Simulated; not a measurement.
Method: DFT PBE, scalar-relativistic, plane waves, PAW. Settings: cutoff 420 eV, Γ-centred meshes spaced at most about 0.3 Å⁻¹ (2π included), Gaussian smearing. No spin polarisation.

These are static total energies at zero pressure.

Question: Order these relaxed structures of Be2ZnO3 by energy, lowest first, with the energy over the lowest of them.
A.

Space group Cmc2_1 (No. 36). a = 8.720 Å, b = 5.012 Å, c = 4.634 Å, α = 90.00°, β = 90.00°, γ = 90.00°
```csv
atom,site,symmetry,x,y,z
Be,8b,1,0.6738,0.1601,0.5049
Zn,4a,m..,0.0000,0.8200,0.9956
O,8b,1,0.6922,0.1436,0.8647
O,4a,m..,0.0000,0.2161,0.9295
```

B.

Space group I-4m2 (No. 119). a = 2.845 Å, b = 2.845 Å, c = 12.654 Å, α = 90.00°, β = 90.00°, γ = 90.00°
```csv
atom,site,symmetry,x,y,z
Be,4e,2mm.,0.0000,0.0000,0.3221
Zn,2a,-4m2,0.0000,0.0000,0.0000
O,4f,2mm.,0.0000,0.5000,0.3931
O,2d,-4m2,0.5000,0.0000,0.2500
```

C.

Space group P3m1 (No. 156). a = 2.869 Å, b = 2.869 Å, c = 7.257 Å, α = 90.00°, β = 90.00°, γ = 120.00°
```
atom  site  symmetry       x       y       z
  Be    1b       3m. 0.3333  0.6667  0.3612
  Be    1c       3m. 0.6667  0.3333  0.6608
  Zn    1a       3m. 0.0000  0.0000  0.0157
   O    1b       3m. 0.3333  0.6667  0.5843
   O    1c       3m. 0.6667  0.3333  0.8812
   O    1a       3m. 0.0000  0.0000  0.2868
```

D.

Space group Imm2 (No. 44). a = 2.839 Å, b = 8.648 Å, c = 4.135 Å, α = 90.00°, β = 90.00°, γ = 90.00°
| atom | site | symmetry | x | y | z |
| --- | --- | --- | --- | --- | --- |
| Be | 4d | m.. | 0.0000 | 0.3285 | 0.0033 |
| Zn | 2a | mm2 | 0.0000 | 0.0000 | 0.0078 |
| O | 4d | m.. | 0.0000 | 0.1890 | 0.2797 |
| O | 2b | mm2 | 0.5000 | 0.0000 | 0.6762 |

Answer: A (0 meV/atom), D (34 meV/atom), B (66 meV/atom), C (125 meV/atom). Counting O atoms around Be and Zn (those within 1.25 times the shortest such distance or 1.15 times the sum of covalent radii; a plus sign parts nearer from farther groups; a slash parts the counts of unlike sites): A has Be 4, Zn 4; D has Be 4, Zn 4; B has Be 4, Zn 4; C has Be 1+3/4, Zn 4. All come from invented guesses.

Cells relaxed within their symmetry can be saddle points. Some structure types and database cells were kept out of the candidates from the start, so a known form may be missing.
